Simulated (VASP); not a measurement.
# Rh: nudged elastic band

Rh, slab, 28 atoms in the cell. PBE, nudged elastic band; PAW potentials Rh_pv (PBE set).

Path: a Rh adatom on Rh(100) takes the place of a surface atom, which moves up to the diagonal hollow site; Moving images: 1.

## Input

INCAR.step1:
```
PREC = Normal ; ENCUT = 250
EDIFF = 1E-6 ; ISMEAR = 1
SIGMA = 0.1 ; LREAL = False
LASPH = True ; NELM = 100
ALGO = Normal ; LWAVE = False
LCHARG = False ; IBRION = 2
NSW = 100 ; ISIF = 2
EDIFFG = -0.02 ; POTIM = 0.5
```

INCAR.step3, as INCAR.step1 but for:
```
- IBRION = 2
- ISIF = 2
- EDIFFG = -0.02
- POTIM = 0.5
+ IBRION = 1
+ POTIM = 0.3
+ EDIFFG = -0.05
+ SPRING = -5
+ IMAGES = 1
```

KPOINTS:
```
k-points
0
Gamma
  2 2 1
```

00/POSCAR:
```
Rh
1.0
    8.0518956280      0.0000000000      0.0000000000
    0.0000000000      8.0518956280      0.0000000000
    0.0000000000      0.0000000000     18.9657000000
Rh
28
Selective dynamics
Direct
    0.0000000000      0.0000000000      0.3163605878  F F F
    0.3333333333      0.0000000000      0.3163605878  F F F
    0.6666666667      0.0000000000      0.3163605878  F F F
    0.0000000000      0.3333333333      0.3163605878  F F F
    0.3333333333      0.3333333333      0.3163605878  F F F
    0.6666666667      0.3333333333      0.3163605878  F F F
    0.0000000000      0.6666666667      0.3163605878  F F F
    0.3333333333      0.6666666667      0.3163605878  F F F
    0.6666666667      0.6666666667      0.3163605878  F F F
    0.1666666667      0.1666666667      0.4133465403  T T T
    0.5009160546      0.1666666667      0.4134100967  T T T
    0.8324172787      0.1666666667      0.4134100967  T T T
    0.1666666667      0.5009160546      0.4134100967  T T T
    0.4997420324      0.4997420324      0.4136487869  T T T
    0.8335913009      0.4997420324      0.4136487869  T T T
    0.1666666667      0.8324172787      0.4134100967  T T T
    0.4997420324      0.8335913009      0.4136487869  T T T
    0.8335913009      0.8335913009      0.4136487869  T T T
    0.9994137418      0.9994137418      0.5121575517  T T T
    0.3339195915      0.9994137418      0.5121575517  T T T
    0.6666666667      0.9976860751      0.5112817813  T T T
    0.9994137418      0.3339195915      0.5121575517  T T T
    0.3339195915      0.3339195915      0.5121575517  T T T
    0.6666666667      0.3356472582      0.5112817813  T T T
    0.9976860751      0.6666666667      0.5112817813  T T T
    0.3356472582      0.6666666667      0.5112817813  T T T
    0.6666666667      0.6666666667      0.5107700110  T T T
    0.1666666667      0.1666666667      0.6030501419  T T T
```

01/POSCAR:
```
Rh
1.0
    8.0518956280      0.0000000000      0.0000000000
    0.0000000000      8.0518956280      0.0000000000
    0.0000000000      0.0000000000     18.9657000000
Rh
28
Selective dynamics
Direct
    0.0000000000      0.0000000000      0.3163605878  F F F
    0.3333333333      0.0000000000      0.3163605878  F F F
    0.6666666667      0.0000000000      0.3163605878  F F F
    0.0000000000      0.3333333333      0.3163605878  F F F
    0.3333333333      0.3333333333      0.3163605878  F F F
    0.6666666667      0.3333333333      0.3163605878  F F F
    0.0000000000      0.6666666667      0.3163605878  F F F
    0.3333333333      0.6666666667      0.3163605878  F F F
    0.6666666667      0.6666666667      0.3163605878  F F F
    0.1665863966      0.1665863966      0.4129533625  T T T
    0.5001787354      0.1664742121      0.4134125201  T T T
    0.8327539036      0.1656074132      0.4124894145  T T T
    0.1664742121      0.5001787354      0.4134125201  T T T
    0.5000057325      0.5000057325      0.4128624689  T T T
    0.8339998186      0.5009948539      0.4124363229  T T T
    0.1656074132      0.8327539036      0.4124894145  T T T
    0.5009948539      0.8339998186      0.4124363229  T T T
    0.8333997914      0.8333997914      0.4131093287  T T T
    0.9969718975      0.9969718975      0.5105032941  T T T
    0.3365285013      0.9911000282      0.5091281310  T T T
    0.6684145976      0.9980674729      0.5111055453  T T T
    0.9911000282      0.3365285013      0.5091281310  T T T
    0.4329116459      0.4329116459      0.5689688288  T T T
    0.6754220975      0.3304640254      0.5090629474  T T T
    0.9980674729      0.6684145976      0.5111055453  T T T
    0.3304640254      0.6754220975      0.5090629474  T T T
    0.6695623717      0.6695623717      0.5104367961  T T T
    0.2338662550      0.2338662550      0.5688236995  T T T
```

02/POSCAR:
```
Rh
1.0
    8.0518956280      0.0000000000      0.0000000000
    0.0000000000      8.0518956280      0.0000000000
    0.0000000000      0.0000000000     18.9657000000
Rh
28
Selective dynamics
Direct
    0.0000000000      0.0000000000      0.3163605878  F F F
    0.3333333333      0.0000000000      0.3163605878  F F F
    0.6666666667      0.0000000000      0.3163605878  F F F
    0.0000000000      0.3333333333      0.3163605878  F F F
    0.3333333333      0.3333333333      0.3163605878  F F F
    0.6666666667      0.3333333333      0.3163605878  F F F
    0.0000000000      0.6666666667      0.3163605878  F F F
    0.3333333333      0.6666666667      0.3163605878  F F F
    0.6666666667      0.6666666667      0.3163605878  F F F
    0.1667857137      0.1667857137      0.4137496336  T T T
    0.5000000000      0.1657255718      0.4134080032  T T T
    0.8332142863      0.1667857137      0.4137496336  T T T
    0.1657255718      0.5000000000      0.4134080032  T T T
    0.5000000000      0.5000000000      0.4132359040  T T T
    0.8342744282      0.5000000000      0.4134080032  T T T
    0.1667857137      0.8332142863      0.4137496336  T T T
    0.5000000000      0.8342744282      0.4134080032  T T T
    0.8332142863      0.8332142863      0.4137496336  T T T
    1.0000000000      1.0000000000      0.5108328773  T T T
    0.3313991327      1.0000000000      0.5113278121  T T T
    0.6686008673      1.0000000000      0.5113278121  T T T
    1.0000000000      0.3313991327      0.5113278121  T T T
    0.5000000000      0.5000000000      0.6032174501  T T T
    0.6669846946      0.3330153054      0.5120991177  T T T
    1.0000000000      0.6686008673      0.5113278121  T T T
    0.3330153054      0.6669846946      0.5120991177  T T T
    0.6669846946      0.6669846946      0.5120991177  T T T
    0.3330153054      0.3330153054      0.5120991177  T T T
```

POSCAR.step1:
```
Rh
1.0
    8.0518956280      0.0000000000      0.0000000000
    0.0000000000      8.0518956280      0.0000000000
    0.0000000000      0.0000000000     18.9657000000
Rh
28
Selective dynamics
Direct
    0.0000000000      0.0000000000      0.3163605878  F F F
    0.3333333333      0.0000000000      0.3163605878  F F F
    0.6666666667      0.0000000000      0.3163605878  F F F
    0.0000000000      0.3333333333      0.3163605878  F F F
    0.3333333333      0.3333333333      0.3163605878  F F F
    0.6666666667      0.3333333333      0.3163605878  F F F
    0.0000000000      0.6666666667      0.3163605878  F F F
    0.3333333333      0.6666666667      0.3163605878  F F F
    0.6666666667      0.6666666667      0.3163605878  F F F
    0.1666666667      0.1666666667      0.4164280781  T T T
    0.5000000000      0.1666666667      0.4164280781  T T T
    0.8333333333      0.1666666667      0.4164280781  T T T
    0.1666666667      0.5000000000      0.4164280781  T T T
    0.5000000000      0.5000000000      0.4164280781  T T T
    0.8333333333      0.5000000000      0.4164280781  T T T
    0.1666666667      0.8333333333      0.4164280781  T T T
    0.5000000000      0.8333333333      0.4164280781  T T T
    0.8333333333      0.8333333333      0.4164280781  T T T
    0.0000000000      0.0000000000      0.5164955683  T T T
    0.3333333333      0.0000000000      0.5164955683  T T T
    0.6666666667      0.0000000000      0.5164955683  T T T
    0.0000000000      0.3333333333      0.5164955683  T T T
    0.3333333333      0.3333333333      0.5164955683  T T T
    0.6666666667      0.3333333333      0.5164955683  T T T
    0.0000000000      0.6666666667      0.5164955683  T T T
    0.3333333333      0.6666666667      0.5164955683  T T T
    0.6666666667      0.6666666667      0.5164955683  T T T
    0.1666666667      0.1666666667      0.6238352392  T T T
```

POSCAR.step2:
```
Rh
1.0
    8.0518956280      0.0000000000      0.0000000000
    0.0000000000      8.0518956280      0.0000000000
    0.0000000000      0.0000000000     18.9657000000
Rh
28
Selective dynamics
Direct
    0.0000000000      0.0000000000      0.3163605878  F F F
    0.3333333333      0.0000000000      0.3163605878  F F F
    0.6666666667      0.0000000000      0.3163605878  F F F
    0.0000000000      0.3333333333      0.3163605878  F F F
    0.3333333333      0.3333333333      0.3163605878  F F F
    0.6666666667      0.3333333333      0.3163605878  F F F
    0.0000000000      0.6666666667      0.3163605878  F F F
    0.3333333333      0.6666666667      0.3163605878  F F F
    0.6666666667      0.6666666667      0.3163605878  F F F
    0.1666666667      0.1666666667      0.4164280781  T T T
    0.5000000000      0.1666666667      0.4164280781  T T T
    0.8333333333      0.1666666667      0.4164280781  T T T
    0.1666666667      0.5000000000      0.4164280781  T T T
    0.5000000000      0.5000000000      0.4164280781  T T T
    0.8333333333      0.5000000000      0.4164280781  T T T
    0.1666666667      0.8333333333      0.4164280781  T T T
    0.5000000000      0.8333333333      0.4164280781  T T T
    0.8333333333      0.8333333333      0.4164280781  T T T
    0.0000000000      0.0000000000      0.5164955683  T T T
    0.3333333333      0.0000000000      0.5164955683  T T T
    0.6666666667      0.0000000000      0.5164955683  T T T
    0.0000000000      0.3333333333      0.5164955683  T T T
    0.5000000000      0.5000000000      0.6238352392  T T T
    0.6666666667      0.3333333333      0.5164955683  T T T
    0.0000000000      0.6666666667      0.5164955683  T T T
    0.3333333333      0.6666666667      0.5164955683  T T T
    0.6666666667      0.6666666667      0.5164955683  T T T
    0.3333333333      0.3333333333      0.5164955683  T T T
```

Commands (each step's output is kept before the next begins):
```
cat potpaw_PBE.64/Rh_pv/POTCAR > POTCAR
cp INCAR.step1 INCAR
cp POSCAR.step1 POSCAR
mpirun -np 8 vasp_std > vasp.out
cp POSCAR.step2 POSCAR
mpirun -np 8 vasp_std > vasp.out
# 00 and 02 hold the relaxed ends; the images between are interpolated (pair-distance (IDPP))
cp INCAR.step3 INCAR
mpirun -np 8 vasp_std > vasp.out
```

## Result

- Barrier (eV): 1.199
- Barrier of the reverse step (eV): 1.199
- Energy of the second end over the first (eV): 0.000
- Top of the path (share of its length): 0.50
- Length of the path (Å): 3.81
- Steps of the band: 9
- Ionic steps, all stages: 36
- Electronic steps, all stages: 607

Energy along the relaxed band:

| Image | Distance along the path (Å) | Energy above the first end (eV) | Slope along the path (eV/Å) | Largest force across the path (eV/Å) |
|---|---|---|---|---|
| 0 | 0.000 | 0.000 | relaxed end |  |
| 1 | 1.903 | 1.199 | -0.005 | 0.043 |
| 2 | 3.807 | 0.000 | relaxed end |  |

The slab is face-centred cubic Rh(100), in-plane cell 8.05 × 8.05 Å, with 2 × 2 k points.

The two ends have the same energy within 0.01 eV.

Limits: the slab is thin and the surface cell small, so the value carries both errors; a single image in the middle can't show two humps with a dip between them, and says nothing of the springs.

VASP 6.6.1 took 6827 s on 8 cores (Intel Xeon Platinum 8488C (Sapphire Rapids)), a shared host.
